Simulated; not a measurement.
Ni, dhcp: geometry optimisation

Method: DFT, LDA (PW92), plane waves (420 eV) with PAW, scalar-relativistic. The PAW files were generated under PBE, with cores re-solved for the functional.

k-point mesh 14×14×4, Fermi-Dirac smearing 0.05 eV, starting moments 0.80 ×2, -0.80 ×2 μB. Cell and atoms relax.

Starting structure:

```yaml
crystal:
  lattice:
    - [2.491755966, 0.0, 0.0]
    - [-1.245877983, 2.1579239666, 0.0]
    - [0.0, 0.0, 8.138074985]
  atoms:
    - { symbol: Ni, position: [0.0, 0.0, 0.0], spin: 0.8 }
    - { symbol: Ni, position: [0.0, 0.0, 0.5], spin: 0.8 }
    - { symbol: Ni, position: [0.3333333333, 0.6666666667, 0.25], spin: -0.8 }
    - { symbol: Ni, position: [0.6666666667, 0.3333333333, 0.75], spin: -0.8 }
hamiltonian:
  xc: lda
  pseudopotentials:
    kind: paw
    paw:
      Ni: "pseudopotentials/Ni.paw"
basis:
  ecutwfc: 420
  fft_grid_basis: typed
kpoints:
  mp_grid: { grid: [14, 14, 4], shift: [0, 0, 0] }
magnetization:
  spin_polarized: true
scf:
  occupations: { method: fermi_dirac, width: 0.05 }
relax:
  max_steps: 60
  f_tol: 0.01
  cell: {}
output:
  write_density: true
  write_potential: true
  elf: true
  volumetric_format: npy
```

The pressure at the start is -17.7 GPa. By how much does the volume change?

From 10.94 to 10.04 Å³ per atom, -8.2 %. The final cell has a = 2.418 Å, c = 7.929 Å (c/a = 3.279).

How much energy does the relaxation gain?

54.2 meV per atom.

Which magnetic state does it end in?

ferromagnetic, net 0.56 μB per atom; moments -0.60 ×2, -0.58 ×2 μB.

Time and hardware: the run behind this (4 atoms in its input) took 69 s of wall time on 2 threads (processor not recorded). The program was a development build.
